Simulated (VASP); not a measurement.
## Sn: interstitial Li from one void to a neighbouring one

How hard is this move in Sn: interstitial Li from one void to a neighbouring one? Both ends are relaxed first, then a band of images between them. The start is a computed cell from the Materials Project.

Calculated with VASP 6.6.1; PBE; plane waves and PAW (Sn), in the first sound run; inputs show where later runs differ.

### 1. The host crystal

Symmetry: I4_1/amd, No. 141, tetragonal system. Conventional cell: a = 5.880 Å, b = 5.880 Å, c = 3.199 Å, α = 90.00°, β = 90.00°, γ = 90.00°. Sn has 6 Sn at 3.05 to 3.20 Å nearest.

Coordinates:

```
Sn
1.0
    -2.94014    2.94014    1.59930
     2.94014   -2.94014    1.59930
     2.94014    2.94014   -1.59930
Sn
2
Cartesian
  0.0000 0.0000 0.0000
  0.0000 2.9401 0.7997
```

### 2. Relax the host

First cell and atoms are relaxed at a raised cutoff, so that later runs start from this functional's own cell.

Contents of INCAR:

```
SYSTEM = Sn
PREC = Accurate
ENCUT = 350
EDIFF = 1E-06
NELM = 120
ISMEAR = 1
SIGMA = 0.15
LREAL = .FALSE.
ALGO = Normal
GGA = PE
NBANDS = 10
LORBIT = 11
LWAVE = .FALSE.
LCHARG = .FALSE.
KPAR = 3
LASPH = .TRUE.
IBRION = 2
NSW = 40
ISIF = 3
EDIFFG = -0.02
POTIM = 0.4
```

Contents of POSCAR:

```
Sn
1.0
   -2.9401404553      2.9401404553      1.5993019889
    2.9401404553     -2.9401404553      1.5993019889
    2.9401404553      2.9401404553     -1.5993019889
Sn
2
Direct
    0.0000000000      0.0000000000      0.0000000000
    0.7500000000      0.2500000000      0.5000000000
```

Contents of KPOINTS:

```
Automatic mesh
0
Gamma
12 12 12
0 0 0
```

PAW data sets: Sn (PBE family, release 64).

On the command line:

```bash
$ mpirun -np 3 vasp_std
```

The log of the run:

```text
[banner, memory and clock lines left out]
running    3 mpi-ranks, on    1 nodes
 distrk:  each k-point on    1 cores,    3 groups
 distr:  one band on    1 cores,    1 groups

 POSCAR found type information on POSCAR Sn
 POSCAR found :  1 types and       2 ions
 LDA part: xc-table for (Slater+PW92), standard interpolation
 POSCAR, INCAR and KPOINTS ok, starting setup
 FFT: planning ... GRIDC
 FFT: planning ... GRID_SOFT
 FFT: planning ... GRID
 WAVECAR not read
 entering main loop
       N       E                     dE             d eps       ncg     rms          rms(c)
DAV:   1     0.873468760079E+01    0.87347E+01   -0.23060E+03  3260   0.430E+02
DAV:   2    -0.717989759264E+01   -0.15915E+02   -0.15360E+02  4754   0.642E+01
DAV:   3    -0.762235266257E+01   -0.44246E+00   -0.43938E+00  4148   0.107E+01
DAV:   4    -0.762402049544E+01   -0.16678E-02   -0.16673E-02  4092   0.754E-01
DAV:   5    -0.762402489784E+01   -0.44024E-05   -0.44019E-05  3902   0.370E-02    0.246E+00
DAV:   6    -0.760143306770E+01    0.22592E-01   -0.47546E-03  3698   0.458E-01    0.146E+00
DAV:   7    -0.758625701731E+01    0.15176E-01   -0.13640E-02  3574   0.764E-01    0.936E-02
DAV:   8    -0.758642895806E+01   -0.17194E-03   -0.26365E-04  4092   0.983E-02    0.236E-02
DAV:   9    -0.758643534855E+01   -0.63905E-05   -0.77525E-06  3692   0.191E-02    0.395E-03
DAV:  10    -0.758643447633E+01    0.87223E-06   -0.14807E-06  2476   0.648E-03
   1 F= -.75864345E+01 E0= -.75862392E+01  d E =-.758643E+01
 curvature:   0.00 expect dE= 0.000E+00 dE for cont linesearch  0.000E+00
 trial: gam= 0.00000 g(F)=  0.133E-53 g(S)=  0.108E-01 ort = 0.000E+00 (trialstep = 0.100E+01)
 search vector abs. value=  0.108E-01
 bond charge predicted
       N       E                     dE             d eps       ncg     rms          rms(c)
DAV:   1    -0.759607532799E+01   -0.96400E-02   -0.17561E-01  3482   0.210E+00    0.276E-01
DAV:   2    -0.759314406825E+01    0.29313E-02   -0.16659E-03  3610   0.253E-01    0.157E-01
DAV:   3    -0.759152044878E+01    0.16236E-02   -0.27016E-03  3444   0.269E-01    0.266E-02
DAV:   4    -0.759153989888E+01   -0.19450E-04   -0.18486E-05  3734   0.288E-02    0.297E-03
DAV:   5    -0.759153929005E+01    0.60883E-06   -0.11231E-06  2704   0.611E-03
   2 F= -.75915393E+01 E0= -.75913612E+01  d E =-.510481E-02
 trial-energy change:   -0.005105  1 .order   -0.005241   -0.010776    0.000294
 step:   0.9714(harm=  0.9734)  dis= 0.00000  next Energy=    -7.591543 (dE=-0.511E-02)
 reached required accuracy - stopping structural energy minimisation
```

The job ended after 9.4 s (3 MPI ranks of AMD EPYC 9R45, shared host; peak memory 0.5 GiB).

The logs omit lines about the potential files and the build; timing stands in the text.

OUTCAR, selected parts (step 2):

```text
ion  position               nearest neighbor table
   1  0.000  0.000  0.000-   2 3.05   2 3.05   2 3.05   2 3.05
   2  0.750  0.250  0.500-   1 3.05   1 3.05   1 3.05   1 3.05

  LATTYP: Found a body centered tetragonal cell.
 ALAT       =     5.8802809106
 C/A-ratio  =     0.5439542815

 Subroutine GETGRP returns: Found 16 space group operations
 (whereof  8 operations were pure point group operations)

The static configuration has the point symmetry D_2d.
 The point group associated with its full space group is D_4h.

 Found    163 irreducible k-points:

   k-points           NKPTS =    163   k-points in BZ     NKDIM =    163   number of bands    NBANDS=     10

   dimension x,y,z NGX =    28 NGY =   28 NGZ =   28
   dimension x,y,z NGXF=    56 NGYF=   56 NGZF=   56

   ENCUT  =  350.0 eV  25.72 Ry    5.07 a.u.   6.80  6.80  6.80*2*pi/ulx,y,z

   NELECT =       8.0000    total number of electrons

 k-points in reciprocal lattice and weights: Automatic mesh
   0.00000000  0.00000000  0.00000000       0.001
   0.08333333 -0.00000000  0.00000000       0.005
   0.16666667 -0.00000000  0.00000000       0.005
   0.25000000 -0.00000000  0.00000000       0.005
   0.33333333 -0.00000000  0.00000000       0.005
   0.41666667  0.00000000 -0.00000000       0.005
   0.50000000 -0.00000000  0.00000000       0.002
   0.08333333  0.08333333  0.00000000       0.005
   0.16666667  0.08333333  0.00000000       0.009
[...]
-0.41666667 -0.41666667  0.41666667       0.001
   0.50000000  0.50000000  0.50000000       0.001

 average (electrostatic) potential at core
       1 -44.4236       2 -44.4236

 E-fermi :   4.8506

 k-point     1 :       0.0000    0.0000    0.0000
  band No.  band energies     occupation
      1      -5.9589      2.00000
      2       1.0837      2.00000
      3       2.9862      2.00000
      4       2.9862      2.00000
      5       7.8821      0.00000
      6      10.8624      0.00000
      7      10.8624      0.00000
      8      11.4454      0.00000
      9      11.5493      0.00000
    ...

 k-point     2 :       0.0833   -0.0000    0.0000
  band No.  band energies     occupation
      1      -5.8259      2.00000
      2       0.9300      2.00000
      3       2.9972      2.00000
      4       3.3923      2.00000
      5       8.1073      0.00000
      6      10.0707      0.00000
      7      10.4292      0.00000
      8      10.7001      0.00000
      9      10.8530      0.00000
    ...

 k-point     3 :       0.1667   -0.0000    0.0000
  band No.  band energies     occupation
      1      -5.4276      2.00000
      2       0.7100      2.00000
      3       3.0512      2.00000
      4       4.3428      2.00002
      5       7.9507      0.00000
      6       8.6036      0.00000
      7       8.7362      0.00000
      8       9.8142      0.00000
      9      10.5544      0.00000
    ...

  Total       -0.0205294     -0.0205294      0.0066141      0.0000000      0.0000000      0.0000000
  in kB       -0.5801762     -0.5801762      0.1869209      0.0000000      0.0000000      0.0000000
  external PRESSURE =      -0.3244771 kB  Pullay stress =       0.0000000 kB

  energy-cutoff  :      350.00
  volume of cell :       56.69
      direct lattice vectors                 reciprocal lattice vectors
    -2.965004431  2.965004431  1.612187284     0.000000000  0.168633812  0.310137665
     2.965004431 -2.965004431  1.612187284     0.168633812  0.000000000  0.310137665
     2.965004431  2.965004431 -1.612187284     0.168633812  0.168633812  0.000000000

 POSITION                                       TOTAL-FORCE (eV/Angst)
 -----------------------------------------------------------------------------------
      2.96500      2.96500     -1.61219         0.000000     -0.000000     -0.000000
     -0.00000      2.96500      0.80609        -0.000000      0.000000      0.000000
 -----------------------------------------------------------------------------------
    total drift:                               -0.000000     -0.000000     -0.000000

  FREE ENERGIE OF THE ION-ELECTRON SYSTEM (eV)
  ---------------------------------------------------
  free  energy   TOTEN  =        -7.5915392900 eV

  energy  without entropy=       -7.5910050903  energy(sigma->0) =       -7.59136122

 reached required accuracy - stopping structural energy minimisation

 total charge
# of ion       s       p       d       tot
------------------------------------------
    1        1.474   1.414   0.097   2.985
    2        1.474   1.414   0.097   2.985
--------------------------------------------------
tot          2.947   2.828   0.194   5.970

[... 3 further parts left out ...]
```

CONTCAR:

```
Sn
   1.00000000000000
    -2.9650044313295738    2.9650044313295738    1.6121872838755937
     2.9650044313295738   -2.9650044313295738    1.6121872838755937
     2.9650044313295738    2.9650044313295738   -1.6121872838755937
  Sn
     2
Direct
     0.0000000000000000    0.0000000000000000    1.0000000000000000
     0.7500000000000000    0.2500000000000000    0.5000000000000000
```

The data set Sn keeps the semicore shell frozen, which is cheaper and a little less accurate. The run keeps the 16 symmetry operations of its start, so it cannot find a distortion of lower symmetry.

Step by step:

| step | energy less that of the first step (eV) | largest force (eV/Å) | pressure (GPa) | volume (Å³) |
| --- | --- | --- | --- | --- |
| 1 | 0.0000 | 0.0000 | 1.25 | 55.30 |
| 2 | -0.0051 | 0.0000 | -0.03 | 56.69 |

| conventional cell, symmetrised | before | after | change |
| --- | --- | --- | --- |
| a (Å) | 5.880 | 5.930 | +0.8 % |
| b (Å) | 5.880 | 5.930 | +0.8 % |
| c (Å) | 3.199 | 3.224 | +0.8 % |
| volume (Å³/atom) | 27.65 | 28.35 | +2.5 % |

Final coordinates:

```xyz
2
Lattice="-2.9650 2.9650 1.6122 2.9650 -2.9650 1.6122 2.9650 2.9650 -1.6122" Properties=species:S:1:pos:R:3 pbc="T T T"
Sn    0.0000    0.0000    0.0000
Sn    0.0000    2.9650    0.8061
```

Numbers from this step:

```
electronic cycles       : 15
electrons               : 8
free energy (TOTEN)     : -7.592 eV
energy at zero smearing : -7.591 eV
Fermi energy            : 4.851 eV
metallic                : yes
```

The run ended after 2 ionic steps, 0.005 eV below its first step, once forces and stress met EDIFFG = -0.02.

(Part 1 of 4 ends here.)

[Lines on the potential files, build, host, timing and source positions are cut from VASP's logs without a mark.]

[Logs are printed without paths, hosts, clocks, repeated set-up lines and the standing remarks that a program may print on its own settings, such as how far it seeks lower states.]

[Hosts, paths, dates, database ids (printed as entryN), source tags and the programs' standing remarks are cut or masked in the printed files.]

[Runs that stopped without an error message from VASP are left out.]
